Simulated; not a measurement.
Start of a relaxation of SrZrO2:

Space group P4/mmm (No. 123). a = 3.352 Å, b = 3.352 Å, c = 4.715 Å, α = 90.00°, β = 90.00°, γ = 90.00°
| atom | site | symmetry | x | y | z |
| --- | --- | --- | --- | --- | --- |
| Sr | 1d | 4/mmm | 0.5000 | 0.5000 | 0.5000 |
| Zr | 1a | 4/mmm | 0.0000 | 0.0000 | 0.0000 |
| O | 1b | 4/mmm | 0.0000 | 0.0000 | 0.5000 |
| O | 1c | 4/mmm | 0.5000 | 0.5000 | 0.0000 |

Method: DFT PBE, scalar-relativistic, plane waves, PAW. Cutoff 420 eV, Gaussian smearing, Γ-centred meshes. Cell and atoms relax first on a coarse mesh and then on a finer one. In between, the cell is made exact in the group found at 0.06 Å. In metals the finer mesh still leaves noise of several meV/atom or more. The steps can't lower the symmetry of their start. No spin polarisation in the relaxation; trial moments died out in a coarse test.

A guess keeps its type if space group and coordination stay and the shape of the cell changes little (axis ratios within about 15 %, angles within 6°); the volume may change.

Question: Does this structure survive the relaxation?

Answer: It keeps its type. The symmetry stays P4/mmm (No. 123). The volume per atom grows by 7.8 %, from 13.2 to 14.3 Å³. The shortest distance goes from 2.36 Å (Sr–O and Zr–O) to 2.42 Å (Sr–O and Zr–O). The ratio c/a of the conventional cell changes by a factor of 1.01. Counting neighbours within 15 % of an atom's shortest distance, the start has O 6, Sr 6, Zr 6 and the end O 6, Sr 6, Zr 6.

The last run used a 14×14×10 mesh (in the run's order of axes) for its 4-atom cell and Gaussian smearing of 0.10 eV. A structure relaxed within its symmetry needn't be a true minimum. Another cell of SrZrO2 relaxed alike, in P4/mmm, lies 0.41 eV/atom lower, so this cell isn't the stable form at this level.

Wall-clock times with 4 atoms in the input, where recorded: PBE single point (2 runs), 2.8 to 9.6 s each; PBE cell relaxation (3 runs), 17 s to 2.4 min each. They ran on one thread of Arm Neoverse V1. Launch command: `dft run input.yaml --threads 1 --pin off --max-ram 2560MiB --backend cpu --events-out ev --progress --plain --runs-dir out`. Each time covers all that its run computed. The hosts were shared, so the times are rough. The program was a development build.
